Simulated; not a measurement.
## Equation of state of potassium, hcp

All numbers below come from an electronic-structure code, DFT, RPBE, plane waves (420 eV) with PAW, scalar-relativistic. The PAW files were generated under PBE, with cores re-solved for the functional.

The cell is scaled uniformly from the relaxed one, with fractional coordinates and shape fixed. Energies are extrapolated to zero smearing, pressures are those at the given smearing. Magnetic state: spin not included.

```json
{"V (Å³/atom)": "71.089", "E − E₀ (meV/atom)": "13.1", "P (GPa)": "0.50"}
{"V (Å³/atom)": "74.320", "E − E₀ (meV/atom)": "5.3", "P (GPa)": "0.31"}
{"V (Å³/atom)": "77.551", "E − E₀ (meV/atom)": "1.2", "P (GPa)": "0.14"}
{"V (Å³/atom)": "80.782", "E − E₀ (meV/atom)": "0.0", "P (GPa)": "0.01"}
{"V (Å³/atom)": "84.014", "E − E₀ (meV/atom)": "1.3", "P (GPa)": "-0.11"}
{"V (Å³/atom)": "87.245", "E − E₀ (meV/atom)": "4.7", "P (GPa)": "-0.20"}
{"V (Å³/atom)": "90.476", "E − E₀ (meV/atom)": "9.8", "P (GPa)": "-0.28"}
```

**Question.** Fit a third-order Birch-Murnaghan equation.

**Answer.** V₀ = 80.57 Å³/atom, B₀ = 3.1 GPa, B₀′ = 3.7.

Run times: 7 timed runs behind this (RPBE equation of state; inputs of 2 atoms) took 1.5 to 2.5 s of wall time each (median 1.7 s), on 2 threads (processor not recorded). The program was a development build.
